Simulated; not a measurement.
**Structure relaxation of W3N**

These are results of DFT PBE, scalar-relativistic, plane waves, PAW, not measurements. Cutoff 420 eV, Γ-centred k mesh, Gaussian smearing, no spin polarisation in the final step.

The start puts W3N on the Li3N structure type (P6/mmm, No. 191), with W in place of Li, at a guessed volume.

```yaml
crystal:
  lattice:
    - [3.98094, 0.00000, 0.00000]
    - [-1.99047, 3.44760, 0.00000]
    - [0.00000, 0.00000, 4.20147]
  atoms:
    - { symbol: W, position: [0.00000, 0.00000, 0.50000] }
    - { symbol: W, position: [0.33333, 0.66667, 0.00000] }
    - { symbol: W, position: [0.66667, 0.33333, 0.00000] }
    - { symbol: N, position: [0.00000, 0.00000, 0.00000] }
```

Cell and atoms relax at zero pressure; the relaxation can't lower the symmetry of the start. After a coarse first stage the cell is made exact in the group found at 0.06 Å.

Formation energies are uncorrected and refer to the elements' standard structures at the same level (N₂ as a molecule).

(1) Which crystal results?

(2) What are its volume, energy, density and gap?

Results:

(1) It keeps P6/mmm (No. 191). The result has the Li3N structure. Conventional cell: a = 4.383 Å, c = 3.790 Å. Around W on Wyckoff site b (1 atom of the primitive cell) lie 2 N at 1.90 Å; W on Wyckoff site c (2 atoms of the primitive cell) is coordinated by 3 N at 2.53 Å and 3 W at 2.53 Å; N is coordinated by 2 W at 1.90 Å.

```
W N
1.0
     4.38278    0.00000    0.00000
    -2.19139    3.79560    0.00000
     0.00000    0.00000    3.79050
W N
3 1
Direct
  0.00000 0.00000 0.50000
  0.33333 0.66667 0.00000
  0.66667 0.33333 0.00000
  0.00000 0.00000 0.00000
```

(2) The volume per atom is 15.76 Å³, the density is 14.89 g/cm³ and the energy over the elements is 1.19 eV/atom. The gap on the 12×12×12 mesh is 0 eV (a metal).

The final run used a 12×12×12 mesh on its 4-atom cell and 0.10 eV smearing. For metals, differences of a few meV/atom aren't resolved. Spin–orbit coupling is left out. A structure relaxed within its symmetry needn't be a true minimum.

Cost: 3 runs of about 1.4 core-minutes in all, on Arm Neoverse V1 (shared hosts).